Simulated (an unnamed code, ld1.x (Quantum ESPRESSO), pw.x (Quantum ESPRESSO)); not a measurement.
# hydrogen: does the PAW potential hold in the solid?

```
Element                 : hydrogen (H)
Generator               : ld1.x (Quantum ESPRESSO) 7.5
Type                    : PAW
Functional              : PBE
Relativity              : scalar-relativistic
Frozen core             : none
Valence charge          : 1
Reference configuration : 1s1
Partial waves           : 1s (bound): rcut 1.20, rcutus 1.40 bohr; 1s channel at 0.8 Ry: rcut 1.20, rcutus 1.40 bohr; 2p channel at 0.4 Ry: rcut 1.20, rcutus 1.55 bohr
Local potential         : all-electron potential smoothed inside 1.10 bohr (lloc = -1)
Core correction         : none
Augmentation charge     : BESSEL, radius 0.85 bohr
```

Crystal test: diamond H in pw.x 7.5, no spin, 15³ k-points, Fermi–Dirac smearing 0.01 Ry, cutoffs 40/320 Ry. The reference is all-electron LAPW (unnamed code) with the same functional, mesh and smearing; V0 and B0 come from Birch–Murnaghan fits to the pressures at five volumes. Errors are pseudo minus all-electron; Δ is the rms difference of the E(V) curves that follow from these fits, minima aligned, over ±6 % about the mean V0. Mesh and smearing are coarse, so the numbers serve the comparison and aren't converged zero-temperature values; the lattice is a test structure that the element need not adopt.

```json
{"V (Å³/atom)": "3.256", "P all-electron (GPa)": "4.83", "P pseudo (GPa)": "5.02"}
{"V (Å³/atom)": "3.341", "P all-electron (GPa)": "2.18", "P pseudo (GPa)": "2.35"}
{"V (Å³/atom)": "3.427", "P all-electron (GPa)": "-0.21", "P pseudo (GPa)": "-0.05"}
{"V (Å³/atom)": "3.513", "P all-electron (GPa)": "-2.36", "P pseudo (GPa)": "-2.21"}
{"V (Å³/atom)": "3.598", "P all-electron (GPa)": "-4.29", "P pseudo (GPa)": "-4.15"}
```

All-electron: a0 = 3.013 Å (V0 = 3.42 Å³/atom), B0 = 91.2 GPa.

Pseudopotential: mean pressure error (GPa): +0.16; a0 (Å): 3.015; a0 error (%): +0.06; B0 error (%): -0.1; Δ (meV/atom): 0.1. The largest radius (1.55 bohr) exceeds half the bond length (1.23 bohr), so the spheres overlap, which is one possible source of error among others.

Question: At the middle volume, how do free energy and pressure move when the wave cutoff is lowered (ecutrho held at 320 Ry)?

Answer:

| cutoff (Ry) | shift of F (meV/atom) | shift of P (GPa) |
| --- | --- | --- |
| 18 | +17.5 | -2.87 |
| 24 | +1.9 | -0.59 |
| 32 | +0.1 | +0.01 |

Input at the middle volume:

```
&control
  calculation='scf', prefix='x', pseudo_dir='./', outdir='./tmp', tstress=.true., disk_io='low'
/
&system
  ibrav=0, nat=2, ntyp=1, ecutwfc=40, ecutrho=320, nbnd=8,
  occupations='smearing', smearing='fd', degauss=0.01
/
&electrons
  conv_thr=1e-09, mixing_beta=0.4, electron_maxstep=70
/
ATOMIC_SPECIES
H 1.0 H.UPF
CELL_PARAMETERS angstrom
  0.00000000 1.50766447 1.50766447
  1.50766447 0.00000000 1.50766447
  1.50766447 1.50766447 0.00000000
ATOMIC_POSITIONS crystal
H 0.0000 0.0000 0.0000
H 0.2500 0.2500 0.2500
K_POINTS automatic
15 15 15 0 0 0
```

```bash
pw.x < H.scf.in > H.scf.out
```

Lines of the output:

```
Message from routine setup:
     using ibrav=0 with symmetry is DISCOURAGED, use correct ibrav instead
     lattice parameter (alat)  =       4.0292  a.u.
     unit-cell volume          =      46.2531 (a.u.)^3
     number of electrons       =         2.00
     number of Kohn-Sham states=            8
     kinetic-energy cutoff     =      40.0000  Ry
     charge density cutoff     =     320.0000  Ry
     scf convergence threshold =      1.0E-09
     Exchange-correlation= SLA  PW   PBX  PBC
     number of k points=   120  Fermi-Dirac smearing, width (Ry)=  0.0100
     iteration #  1     ecut=    40.00 Ry     beta= 0.40
     total energy              =      -2.21871451 Ry
     estimated scf accuracy    <       0.00516506 Ry
     iteration #  2     ecut=    40.00 Ry     beta= 0.40
     total energy              =      -2.21900570 Ry
     estimated scf accuracy    <       0.00184967 Ry
     iteration #  3     ecut=    40.00 Ry     beta= 0.40
     total energy              =      -2.21903424 Ry
     estimated scf accuracy    <       0.00000144 Ry
     iteration #  4     ecut=    40.00 Ry     beta= 0.40
     total energy              =      -2.21903761 Ry
     estimated scf accuracy    <       0.00000421 Ry
     iteration #  5     ecut=    40.00 Ry     beta= 0.40
     the Fermi energy is     2.5811 ev
!    total energy              =      -2.21903786 Ry
     estimated scf accuracy    <          4.5E-10 Ry
     smearing contrib. (-TS)   =      -0.00031882 Ry
     The total energy is F=E-TS. E is the sum of the following terms:
     one-electron contribution =       0.89348524 Ry
     hartree contribution      =       0.12825044 Ry
     xc contribution           =      -1.34957904 Ry
     ewald contribution        =      -1.89071962 Ry
     one-center paw contrib.   =      -0.00015606 Ry
     convergence has been achieved in   5 iterations
          total   stress  (Ry/bohr**3)                   (kbar)     P=       -0.46
```

The run at the middle volume (120 k-points, 5 iterations) took about 2.3 s on one core of a shared host (Neoverse-V1, 32 threads, 247 GiB, load 49).
